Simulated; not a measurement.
The calculation used an electronic-structure code, DFT PBE, scalar-relativistic, plane waves, PAW. Cutoff 420 eV, Γ-centred meshes of about 0.25 Å⁻¹ or finer for metals and 0.3 Å⁻¹ for insulators (2π included), Gaussian smearing. Collinear spin where magnetic atoms keep a moment.

Relaxed structures of NaLaMnMoO6, with energies over the first row. Coordination counts O atoms around La, Mn, Mo and Na (those within 1.25 times the shortest such distance or 1.15 times the sum of covalent radii; a plus sign parts nearer from farther groups).

| # | form | sites | V (Å³/atom) | coordination | ΔE (meV/atom) | moments |
| --- | --- | --- | --- | --- | --- | --- |
| 1 | P1 | Na 1a; La 1a; Mn 1a; Mo 1a; O 1a, 1a, 1a, 1a, 1a, 1a | 13.6 | Na 5, La 6+1, Mn 5, Mo 6 | 0 | ferromagnetic moments up to 3.8 μB |
| 2 | Cm | Na 2a; La 2a; Mn 2a; Mo 2a; O 2a, 4b, 4b, 2a | 13.2 | Na 5+1, La 5, Mn 5, Mo 6 | 15 | ferromagnetic moments up to 3.9 μB |

A further structure, relaxed alike (opposed, unequal moments up to 1.7 μB):

Space group F-43m (No. 216). a = 7.725 Å, b = 7.725 Å, c = 7.725 Å, α = 90.00°, β = 90.00°, γ = 90.00°
```
atom  site  symmetry       x       y       z
  Na    4c      -43m  0.2500  0.2500  0.2500
  La    4d      -43m  0.2500  0.2500  0.7500
  Mn    4b      -43m  0.5000  0.0000  0.0000
  Mo    4a      -43m  0.0000  0.0000  0.0000
   O   24f      2.mm  0.2534  0.0000  0.0000
```

Q: Where does it fall in the ranking, and at what energy?

A: It is the lowest, 63 meV/atom below row 1, with space group F-43m (No. 216) and 11.5 Å³/atom. Counting O atoms around La, Mn, Mo and Na, this cell has Na 12, La 12, Mn 6, Mo 6 and row 1 has Na 5, La 6+1, Mn 5, Mo 6. Around Na lie 12 O at 2.73 Å, 4 Mn at 3.35 Å, 4 Mo at 3.35 Å and 6 La at 3.86 Å; La is surrounded by 12 O at 2.73 Å, 4 Mn at 3.35 Å, 4 Mo at 3.35 Å and 6 Na at 3.86 Å; around Mn lie 6 O at 1.91 Å, 4 Na at 3.35 Å and 4 La at 3.35 Å; Mo has 6 O at 1.96 Å, 4 La at 3.35 Å and 4 Na at 3.35 Å; O has 1 Mn at 1.91 Å, 1 Mo at 1.96 Å, 8 O at 2.69–2.77 Å, 2 La at 2.73 Å and 2 Na at 2.73 Å.

No Hubbard U is applied to the 3d shell of Mn. The magnetic state reached may not be the lowest. The further cell has imaginary phonons (to 134i cm⁻¹), so it is a saddle point at this level. Other cells relaxed within their symmetry can be saddle points. Some types were kept out of the candidates beforehand, so the set may lack a known form.

Wall time of the runs, where recorded: PBE phonon run, 2.5 min on 7 threads; PBE cell relaxation (3 runs, 10 atoms), 2 to 26 min each on one thread. They ran on AMD EPYC 9R45 (Zen 5). Launch command of the longest: `dft run input.yaml --threads 1 --pin off --max-ram 2560MiB --backend cpu --events-out ev --progress --plain --runs-dir out`. Each time covers all that its run computed. The hosts were shared, and the program was a development build.
